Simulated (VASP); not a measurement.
**K2Te in VASP: how settings move the LDA single point**

Aim: see what changed inputs do to the LDA single point of K2Te in the antifluorite structure.

Program: VASP 6.6.1. PAW datasets, plane waves. No spin polarisation and no zero-point or thermal motion.

## Step 1: The cell

The cell comes from an earlier relaxation with r2SCAN in another program.

It is cubic, Fm-3m (No. 225); a = 8.182 Å in the conventional setting, 45.64 Å³ an atom. Around Te lie 8 K at 3.54 Å; around K lie 4 Te at 3.54 Å.

The structure in full:

```xyz
3
Lattice="0.0000 4.0909 4.0909 4.0909 0.0000 4.0909 4.0909 4.0909 0.0000" Properties=species:S:1:pos:R:3 pbc="T T T"
Te    0.0000    0.0000    0.0000
K     2.0454    2.0454    2.0454
K     6.1363    6.1363    6.1363
```

## Step 2: The reference run

Contents of INCAR:

```
ENCUT = 520.000000
SIGMA = 0.010000
EDIFF = 1.00e-07
GGA = CA
PREC = Accurate
IBRION = -1
ISIF = 2
ISMEAR = 0
NBANDS = 19
NELM = 120
NSW = 0
LASPH = .TRUE.
LCHARG = .FALSE.
LWAVE = .FALSE.
LREAL = .FALSE.
```

Contents of KPOINTS:

```
KPOINTS created by Atomic Simulation Environment
0
Gamma
6 6 6
0 0 0
```

Contents of POSCAR:

```
Te K
 1.0000000000000000
    -0.0000000000000000    4.0908734095071928    4.0908734095071928
     4.0908734095071928   -0.0000000000000000    4.0908734095071928
     4.0908734095071928    4.0908734095071928   -0.0000000000000000
 Te  K
   1   2
Cartesian
  0.0000000000000000  0.0000000000000000 -0.0000000000000000
  2.0454367047535964  2.0454367047535964  2.0454367047535964
  6.1363101142607892  6.1363101142607892  6.1363101142607892
```

A file KPOINTS_OPT adds named points for the levels; it doesn't enter the self-consistent loop.

Potentials: the recommended LDA PAW datasets, 24 valence electrons.

Launch:

```
$ mpirun -np 1 vasp_std
```

The closing lines of the self-consistent loop in OSZICAR:

```text
DAV:  13    -0.920625694152E+01   -0.11571E-04   -0.10964E-05   810   0.184E-02    0.741E-03
DAV:  14    -0.920625661901E+01    0.32251E-06   -0.44625E-06   711   0.586E-03    0.489E-03
DAV:  15    -0.920625654602E+01    0.72984E-07   -0.41486E-07   794   0.445E-03
   1 F= -.92062565E+01 E0= -.92062565E+01  d E =-.121694E-23
```

Run time: 69 s. Hardware: 1 MPI rank of Intel Xeon Platinum 8488C, shared host; peak memory 0.26 GiB.

Values of the reference: energy (σ→0) -9.2063 eV, pressure -1.26 GPa, gap on the mesh 1.95 eV.

## Step 3: Try 1

Contents of INCAR:

```
ENCUT = 520.000000
SIGMA = 0.010000
EDIFF = 1.00e-07
GGA = CA
IBRION = -1
ISIF = 2
ISMEAR = 0
NBANDS = 19
NSW = 0
LASPH = .TRUE.
LCHARG = .FALSE.
LWAVE = .FALSE.
LREAL = .FALSE.
PREC = Low
NELM = 73
```

KPOINTS is that of step 2.

POSCAR is that of step 2.

Launch:

```
$ mpirun -np 1 vasp_std
```

Printed to the terminal (iteration lines stand in OSZICAR):

```text
POSCAR found type information on POSCAR TeK
 POSCAR found :  2 types and       3 ions
 LDA part: xc-table for (Slater(with rela. corr.)+CA(PZ))
 , standard interpolation
 POSCAR, INCAR and KPOINTS ok, starting setup
 FFT: planning ... GRIDC
 FFT: planning ... GRID_SOFT
 FFT: planning ... GRID
 WAVECAR not read
 entering main loop
```

OSZICAR:

```text
N       E                     dE             d eps       ncg     rms          rms(c)
DAV:   1     0.150305255150E+03    0.15031E+03   -0.10282E+04   608   0.104E+03
DAV:   2     0.275232856583E+01   -0.14755E+03   -0.14332E+03   667   0.305E+02
DAV:   3    -0.948297101078E+01   -0.12235E+02   -0.12189E+02  1130   0.659E+01
DAV:   4    -0.986222104064E+01   -0.37925E+00   -0.37902E+00   861   0.108E+01
DAV:   5    -0.988616467710E+01   -0.23944E-01   -0.23943E-01   965   0.170E+00    0.470E+00
DAV:   6    -0.930722458229E+01    0.57894E+00   -0.11891E+00   656   0.299E+00    0.371E+00
DAV:   7    -0.920300562312E+01    0.10422E+00   -0.65346E-01   716   0.209E+00    0.198E+00
DAV:   8    -0.920810410390E+01   -0.50985E-02   -0.10619E-01   707   0.136E+00    0.376E-01
DAV:   9    -0.920563499753E+01    0.24691E-02   -0.23896E-02   948   0.455E-01    0.144E-01
DAV:  10    -0.920646193493E+01   -0.82694E-03   -0.37389E-03   726   0.212E-01    0.720E-02
DAV:  11    -0.920652049023E+01   -0.58555E-04   -0.11136E-03   813   0.110E-01    0.241E-02
DAV:  12    -0.920653129111E+01   -0.10801E-04   -0.84574E-05   873   0.310E-02    0.260E-02
DAV:  13    -0.920654286185E+01   -0.11571E-04   -0.10963E-05   810   0.184E-02    0.741E-03
DAV:  14    -0.920654253904E+01    0.32281E-06   -0.44638E-06   719   0.586E-03    0.489E-03
DAV:  15    -0.920654246613E+01    0.72919E-07   -0.41497E-07   802   0.445E-03
   1 F= -.92065425E+01 E0= -.92065425E+01  d E =-.121088E-23
```

OUTCAR, selected sections:

```text
k-points           NKPTS =     16   k-points in BZ     NKDIM =     16   number of bands    NBANDS=     19

   NELECT =      24.0000    total number of electrons

   dimension x,y,z NGX =    32 NGY =   32 NGZ =   32
   dimension x,y,z NGXF=    32 NGYF=   32 NGZF=   32

  energy-cutoff  :      520.00
  volume of cell :      136.92
      direct lattice vectors                 reciprocal lattice vectors
     0.000000000  4.090873410  4.090873410    -0.122223288  0.122223288  0.122223288
     4.090873410  0.000000000  4.090873410     0.122223288 -0.122223288  0.122223288
     4.090873410  4.090873410  0.000000000     0.122223288  0.122223288 -0.122223288

 k-points in reciprocal lattice and weights: KPOINTS created by Atomic Simulation Env
   0.00000000  0.00000000  0.00000000       0.005
   0.16666667  0.00000000  0.00000000       0.037
   0.33333333  0.00000000  0.00000000       0.037
   0.50000000  0.00000000  0.00000000       0.019
   0.16666667  0.16666667  0.00000000       0.028
   0.33333333  0.16666667  0.00000000       0.111
   0.50000000  0.16666667  0.00000000       0.111
  -0.33333333  0.16666667  0.00000000       0.111
[... 8 more k-points ...]

 E-fermi :  -0.3671

 k-point     1 :       0.0000    0.0000    0.0000
  band No.  band energies     occupation
      1     -29.6152      2.00000
      2     -29.5880      2.00000
      3     -13.3994      2.00000
      4     -13.3994      2.00000
      5     -13.3994      2.00000
      6     -13.2891      2.00000
      7     -13.2890      2.00000
      8     -13.2890      2.00000
      9      -9.0197      2.00000
     10      -0.4907      2.00000
     11      -0.4907      2.00000
     12      -0.4907      2.00000
     13       1.5133      0.00000
     14       4.3997      0.00000
     15       4.3997      0.00000
     16       5.9010      0.00000
     17       5.9010      0.00000
     18       5.9010      0.00000
     19       6.3862      0.00000

 k-point     2 :       0.1667    0.0000    0.0000
  band No.  band energies     occupation
      1     -29.6133      2.00000
      2     -29.5897      2.00000
      3     -13.3959      2.00000
      4     -13.3927      2.00000
      5     -13.3927      2.00000
      6     -13.3044      2.00000
      7     -13.2971      2.00000
      8     -13.2971      2.00000
      9      -8.9869      2.00000
     10      -0.7522      2.00000
     11      -0.4766      2.00000
     12      -0.4766      2.00000
     13       2.0562      0.00000
     14       4.3778      0.00000
     15       4.3778      0.00000
     16       5.5058      0.00000
     17       5.8038      0.00000
     18       5.8688      0.00000
     19       5.8688      0.00000

[... the tables of k-points 3 to 16 left out ...]

  Total       -1.0621916     -1.0621916     -1.0621916      0.0000000      0.0000000     -0.0000000
  in kB      -12.4289755    -12.4289755    -12.4289755      0.0000000      0.0000000     -0.0000000
  external PRESSURE =     -12.4289755 kB  Pullay stress =       0.0000000 kB

 POSITION                                       TOTAL-FORCE (eV/Angst)
 -----------------------------------------------------------------------------------
      0.00000      0.00000      0.00000        -0.000000     -0.000000     -0.000000
      2.04544      2.04544      2.04544         0.000000      0.000000      0.000000
      6.13631      6.13631      6.13631        -0.000000     -0.000000     -0.000000
 -----------------------------------------------------------------------------------
    total drift:                                0.000000      0.000000      0.000000

  FREE ENERGIE OF THE ION-ELECTRON SYSTEM (eV)
  ---------------------------------------------------
  free  energy   TOTEN  =        -9.2065424661 eV

  energy  without entropy=       -9.2065424661  energy(sigma->0) =       -9.20654247
```

Wall time 20 s (1 MPI rank of Intel Xeon Platinum 8488C, shared host); peak memory 0.15 GiB.

Changed: PREC = Low, NELM = 73. The run ends normally. Against the reference the energy moves by -0.1 meV/atom.

## Step 4: Try 2

Changes to INCAR since step 2:

```diff
@@ -8,4 +8,2 @@
 ISMEAR = 0
-NBANDS = 19
-NELM = 120
 NSW = 0
@@ -15 +13,3 @@
 LREAL = .FALSE.
+NBANDS = 24
+NELM = 93
```

KPOINTS is that of step 2.

POSCAR is that of step 2.

Launch:

```
$ mpirun -np 1 vasp_std
```

Standard output, without the iteration lines:

```text
POSCAR found type information on POSCAR TeK
 POSCAR found :  2 types and       3 ions
 LDA part: xc-table for (Slater(with rela. corr.)+CA(PZ))
 , standard interpolation
 POSCAR, INCAR and KPOINTS ok, starting setup
 FFT: planning ... GRIDC
 FFT: planning ... GRID_SOFT
 FFT: planning ... GRID
 WAVECAR not read
 entering main loop
```

OSZICAR:

```text
N       E                     dE             d eps       ncg     rms          rms(c)
DAV:   1     0.151617796342E+03    0.15162E+03   -0.98800E+03   768   0.823E+02
DAV:   2     0.153751262036E+01   -0.15008E+03   -0.14479E+03   896   0.261E+02
DAV:   3    -0.951287025730E+01   -0.11050E+02   -0.10998E+02  1424   0.498E+01
DAV:   4    -0.986446774742E+01   -0.35160E+00   -0.35122E+00  1152   0.856E+00
DAV:   5    -0.988589013419E+01   -0.21422E-01   -0.21422E-01  1240   0.139E+00    0.470E+00
DAV:   6    -0.930621736789E+01    0.57967E+00   -0.80949E-01   944   0.235E+00    0.369E+00
DAV:   7    -0.920496422707E+01    0.10125E+00   -0.52052E-01   976   0.173E+00    0.196E+00
DAV:   8    -0.920818802802E+01   -0.32238E-02   -0.85171E-02  1016   0.107E+00    0.389E-01
DAV:   9    -0.920626386943E+01    0.19242E-02   -0.25879E-02   952   0.423E-01    0.143E-01
DAV:  10    -0.920650414790E+01   -0.24028E-03   -0.83736E-03   944   0.271E-01    0.745E-02
DAV:  11    -0.920624886035E+01    0.25529E-03   -0.10830E-03  1016   0.999E-02    0.500E-02
DAV:  12    -0.920625385106E+01   -0.49907E-05   -0.14386E-04  1080   0.313E-02    0.101E-02
DAV:  13    -0.920625810989E+01   -0.42588E-05   -0.10220E-05  1040   0.995E-03    0.156E-02
DAV:  14    -0.920625715467E+01    0.95522E-06   -0.15496E-05   960   0.979E-03    0.136E-02
DAV:  15    -0.920625670556E+01    0.44911E-06   -0.15926E-06   880   0.472E-03    0.666E-03
DAV:  16    -0.920625655210E+01    0.15346E-06   -0.33706E-07   872   0.193E-03    0.253E-03
DAV:  17    -0.920625652452E+01    0.27587E-07   -0.69416E-08   608   0.837E-04
   1 F= -.92062565E+01 E0= -.92062565E+01  d E =-.107488E-82
```

Parts of OUTCAR:

```text
k-points           NKPTS =     16   k-points in BZ     NKDIM =     16   number of bands    NBANDS=     24

   NELECT =      24.0000    total number of electrons

   dimension x,y,z NGX =    48 NGY =   48 NGZ =   48
   dimension x,y,z NGXF=    96 NGYF=   96 NGZF=   96

  energy-cutoff  :      520.00
  volume of cell :      136.92
      direct lattice vectors                 reciprocal lattice vectors
     0.000000000  4.090873410  4.090873410    -0.122223288  0.122223288  0.122223288
     4.090873410  0.000000000  4.090873410     0.122223288 -0.122223288  0.122223288
     4.090873410  4.090873410  0.000000000     0.122223288  0.122223288 -0.122223288

 k-points in reciprocal lattice and weights: KPOINTS created by Atomic Simulation Env
   0.00000000  0.00000000  0.00000000       0.005
   0.16666667  0.00000000  0.00000000       0.037
   0.33333333  0.00000000  0.00000000       0.037
   0.50000000  0.00000000  0.00000000       0.019
   0.16666667  0.16666667  0.00000000       0.028
   0.33333333  0.16666667  0.00000000       0.111
   0.50000000  0.16666667  0.00000000       0.111
  -0.33333333  0.16666667  0.00000000       0.111
[... 8 more k-points ...]

 E-fermi :  -0.3007

 k-point     1 :       0.0000    0.0000    0.0000
  band No.  band energies     occupation
      1     -29.6151      2.00000
      2     -29.5878      2.00000
      3     -13.3992      2.00000
      4     -13.3992      2.00000
      5     -13.3992      2.00000
      6     -13.2889      2.00000
      7     -13.2889      2.00000
      8     -13.2889      2.00000
      9      -9.0199      2.00000
     10      -0.4908      2.00000
     11      -0.4908      2.00000
     12      -0.4908      2.00000
     13       1.5132      0.00000
     14       4.3997      0.00000
     15       4.3997      0.00000
     16       5.9010      0.00000
     17       5.9010      0.00000
     18       5.9010      0.00000
     19       6.3861      0.00000
     20       6.3861      0.00000
     21       6.3861      0.00000
     22       8.4023      0.00000
     23       8.4023      0.00000
     24       8.4023      0.00000

 k-point     2 :       0.1667    0.0000    0.0000
  band No.  band energies     occupation
      1     -29.6132      2.00000
      2     -29.5896      2.00000
      3     -13.3958      2.00000
      4     -13.3926      2.00000
      5     -13.3926      2.00000
      6     -13.3042      2.00000
      7     -13.2969      2.00000
      8     -13.2969      2.00000
      9      -8.9871      2.00000
     10      -0.7523      2.00000
     11      -0.4767      2.00000
     12      -0.4767      2.00000
     13       2.0562      0.00000
     14       4.3778      0.00000
     15       4.3778      0.00000
     16       5.5058      0.00000
     17       5.8038      0.00000
     18       5.8688      0.00000
     19       5.8688      0.00000
     20       6.5623      0.00000
     21       6.5623      0.00000
     22       8.2676      0.00000
     23       8.2676      0.00000
     24       8.5533      0.00000

[... the tables of k-points 3 to 16 left out ...]

  Total       -1.0759131     -1.0759131     -1.0759131     -0.0000000     -0.0000000     -0.0000000
  in kB      -12.5895343    -12.5895343    -12.5895343     -0.0000000     -0.0000000     -0.0000000
  external PRESSURE =     -12.5895343 kB  Pullay stress =       0.0000000 kB

 POSITION                                       TOTAL-FORCE (eV/Angst)
 -----------------------------------------------------------------------------------
      0.00000      0.00000      0.00000        -0.000000     -0.000000     -0.000000
      2.04544      2.04544      2.04544         0.000000      0.000000      0.000000
      6.13631      6.13631      6.13631        -0.000000     -0.000000     -0.000000
 -----------------------------------------------------------------------------------
    total drift:                               -0.000000     -0.000000      0.000000

  FREE ENERGIE OF THE ION-ELECTRON SYSTEM (eV)
  ---------------------------------------------------
  free  energy   TOTEN  =        -9.2062565245 eV

  energy  without entropy=       -9.2062565245  energy(sigma->0) =       -9.20625652
```

It took 82 s on 1 MPI rank of Intel Xeon Platinum 8488C, shared host; peak memory 0.26 GiB.

Changed: NBANDS = 24, NELM = 93. VASP runs to the end. Against the reference the energy moves by less than 0.1 meV/atom.

## Step 5: Try 3

Changes to INCAR since step 2:

```diff
@@ -9,3 +9,2 @@
 NBANDS = 19
-NELM = 120
 NSW = 0
@@ -15 +14,2 @@
 LREAL = .FALSE.
+NELM = 3
```

KPOINTS is that of step 2.

POSCAR is that of step 2.

Launch:

```
$ mpirun -np 1 vasp_std
```

Printed to the terminal (iteration lines stand in OSZICAR):

```text
POSCAR found type information on POSCAR TeK
 POSCAR found :  2 types and       3 ions
 LDA part: xc-table for (Slater(with rela. corr.)+CA(PZ))
 , standard interpolation
 POSCAR, INCAR and KPOINTS ok, starting setup
 FFT: planning ... GRIDC
 FFT: planning ... GRID_SOFT
 FFT: planning ... GRID
 WAVECAR not read
 entering main loop
 -----------------------------------------------------------------------------
|                                                                             |
|           W    W    AA    RRRRR   N    N  II  N    N   GGGG   !!!           |
|           W    W   A  A   R    R  NN   N  II  NN   N  G    G  !!!           |
|           W    W  A    A  R    R  N N  N  II  N N  N  G       !!!           |
|           W WW W  AAAAAA  RRRRR   N  N N  II  N  N N  G  GGG   !            |
|           WW  WW  A    A  R   R   N   NN  II  N   NN  G    G                |
|           W    W  A    A  R    R  N    N  II  N    N   GGGG   !!!           |
|                                                                             |
|     The electronic self-consistency was not achieved in the given           |
|     number of steps (NELM). The forces and other quantities evaluated       |
|     might not be reliable so examine the results carefully. If you find     |
|     spurious results, we suggest increasing NELM, if you were close to      |
|     convergence or switching to a different ALGO or adjusting the           |
|     density mixing parameters otherwise.                                    |
|                                                                             |
 -----------------------------------------------------------------------------
```

OSZICAR:

```text
N       E                     dE             d eps       ncg     rms          rms(c)
DAV:   1     0.150305986852E+03    0.15031E+03   -0.10282E+04   608   0.104E+03
DAV:   2     0.275274566179E+01   -0.14755E+03   -0.14332E+03   667   0.305E+02
DAV:   3    -0.948269663844E+01   -0.12235E+02   -0.12189E+02  1130   0.659E+01
   1 F= -.94826966E+01 E0= -.94826966E+01  d E =-.425583E-67
```

From OUTCAR:

```text
k-points           NKPTS =     16   k-points in BZ     NKDIM =     16   number of bands    NBANDS=     19

   NELECT =      24.0000    total number of electrons

   dimension x,y,z NGX =    48 NGY =   48 NGZ =   48
   dimension x,y,z NGXF=    96 NGYF=   96 NGZF=   96

  energy-cutoff  :      520.00
  volume of cell :      136.92
      direct lattice vectors                 reciprocal lattice vectors
     0.000000000  4.090873410  4.090873410    -0.122223288  0.122223288  0.122223288
     4.090873410  0.000000000  4.090873410     0.122223288 -0.122223288  0.122223288
     4.090873410  4.090873410  0.000000000     0.122223288  0.122223288 -0.122223288

 k-points in reciprocal lattice and weights: KPOINTS created by Atomic Simulation Env
   0.00000000  0.00000000  0.00000000       0.005
   0.16666667  0.00000000  0.00000000       0.037
   0.33333333  0.00000000  0.00000000       0.037
   0.50000000  0.00000000  0.00000000       0.019
   0.16666667  0.16666667  0.00000000       0.028
   0.33333333  0.16666667  0.00000000       0.111
   0.50000000  0.16666667  0.00000000       0.111
  -0.33333333  0.16666667  0.00000000       0.111
[... 8 more k-points ...]

 E-fermi :  -1.4238

 k-point     1 :       0.0000    0.0000    0.0000
  band No.  band energies     occupation
      1     -29.1421      2.00000
      2     -29.0752      2.00000
      3     -13.0329      2.00000
      4     -13.0326      2.00000
      5     -13.0325      2.00000
      6     -12.9167      2.00000
      7     -12.9166      2.00000
      8     -12.9148      2.00000
      9     -10.5201      2.00000
     10      -1.6108      2.00000
     11      -1.6104      2.00000
     12      -1.6035      2.00000
     13       1.3829      0.00000
     14       4.2950      0.00000
     15       4.3770      0.00000
     16       5.6141      0.00000
     17       5.7946      0.00000
     18       6.0435      0.00000
     19       6.4530      0.00000

 k-point     2 :       0.1667    0.0000    0.0000
  band No.  band energies     occupation
      1     -29.1363      2.00000
      2     -29.1032      2.00000
      3     -13.0307      2.00000
      4     -13.0260      2.00000
      5     -13.0254      2.00000
      6     -12.9400      2.00000
      7     -12.9250      2.00000
      8     -12.9225      2.00000
      9     -10.4753      2.00000
     10      -1.7606      2.00000
     11      -1.5962      2.00000
     12      -1.5833      2.00000
     13       1.9194      0.00000
     14       4.2841      0.00000
     15       4.3321      0.00000
     16       5.4643      0.00000
     17       5.6197      0.00000
     18       5.7559      0.00000
     19       6.4720      0.00000

[... the tables of k-points 3 to 16 left out ...]

  Total        3.0651567      3.0651567      3.0651567      0.0000000      0.0000000     -0.0000000
  in kB       35.8661821     35.8661821     35.8661821      0.0000000      0.0000000     -0.0000000
  external PRESSURE =      35.8661821 kB  Pullay stress =       0.0000000 kB

 POSITION                                       TOTAL-FORCE (eV/Angst)
 -----------------------------------------------------------------------------------
      0.00000      0.00000      0.00000         0.000000     -0.000000     -0.000000
      2.04544      2.04544      2.04544         0.000000      0.000000      0.000000
      6.13631      6.13631      6.13631        -0.000000     -0.000000      0.000000
 -----------------------------------------------------------------------------------
    total drift:                               -0.000000     -0.000000      0.000000

  FREE ENERGIE OF THE ION-ELECTRON SYSTEM (eV)
  ---------------------------------------------------
  free  energy   TOTEN  =        -9.4826966384 eV

  energy  without entropy=       -9.4826966384  energy(sigma->0) =       -9.48269664
```

Wall time 16 s (1 MPI rank of Intel Xeon Platinum 8488C, shared host); peak memory 0.23 GiB.

Changed: NELM = 3. It does not converge.

NELM ends the electronic loop before the density is self-consistent; the first few steps don't even update it.

The cure: leave NELM at 60 or more.

## Step 6: Comparison

| run | changed | ending | energy change (meV/atom) | pressure (GPa) | gap on the mesh (eV; negative: overlap) | electronic steps | time | usable |
| --- | --- | --- | --- | --- | --- | --- | --- | --- |
| ref. | – | converged | 0 | -1.3 | 1.95 | 15 | 69 s | yes |
| 1 | PREC = Low, NELM = 73 | converged | -0.1 | -1.2 | 1.95 | 15 | 20 s | yes |
| 2 | NBANDS = 24, NELM = 93 | converged | 0.0 | -1.3 | 1.95 | 17 | 82 s | yes |
| 3 | NELM = 3 | not converged | – | – | – | 3 | 16 s | no |

What this shows: Of 3 altered inputs, 1 gave no result, 2 gave usable results. Among the usable ones with comparable energies, «PREC = Low, NELM = 73» moves the energy most, by -0.1 meV/atom.
